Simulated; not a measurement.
# Structure optimisation: lithium, A15

Method: DFT, BLYP, plane waves (420 eV) with PAW, scalar-relativistic. The PAW files were generated under PBE, with cores re-solved for the functional.

k-point mesh 5×5×5, Fermi-Dirac smearing 0.1 eV, no spin polarisation. Cell and atoms relax.

Starting structure:

```yaml
crystal:
  lattice:
    - [5.5706665117, 0.0, 0.0]
    - [0.0, 5.5706665117, 0.0]
    - [0.0, 0.0, 5.5706665117]
  atoms:
    - { symbol: Li, position: [0.0, 0.0, 0.0] }
    - { symbol: Li, position: [0.5, 0.5, 0.5] }
    - { symbol: Li, position: [0.25, 0.0, 0.5] }
    - { symbol: Li, position: [0.75, 0.0, 0.5] }
    - { symbol: Li, position: [0.5, 0.25, 0.0] }
    - { symbol: Li, position: [0.5, 0.75, 0.0] }
    - { symbol: Li, position: [0.0, 0.5, 0.25] }
    - { symbol: Li, position: [0.0, 0.5, 0.75] }
hamiltonian:
  xc: blyp
  pseudopotentials:
    kind: paw
    paw:
      Li: "pseudopotentials/Li.paw"
basis:
  ecutwfc: 420
  fft_grid_basis: typed
kpoints:
  mp_grid: { grid: [5, 5, 5], shift: [0, 0, 0] }
magnetization:
  spin_polarized: false
scf:
  occupations: { method: fermi_dirac, width: 0.1 }
relax:
  max_steps: 60
  f_tol: 0.01
  cell: {}
```

Task: The pressure at the start is -0.9 GPa. By how much does the volume change?

Result: From 21.61 to 20.02 Å³ per atom, -7.4 %. The final cell has a = 5.431 Å.

Task: How much energy does the relaxation gain?

Result: 4.4 meV per atom.

The BLYP relaxation behind this (8 atoms in its input) needed 1.9 s on 4 threads of Intel Xeon Platinum 8488C (Sapphire Rapids), with a peak memory of 0.48 GiB. Command: `dft run input.yaml --threads 4 --pin off --max-ram 8192MiB --backend cpu --events-out ev --progress --plain --runs-dir out`. The host was shared, and the program was a development build.
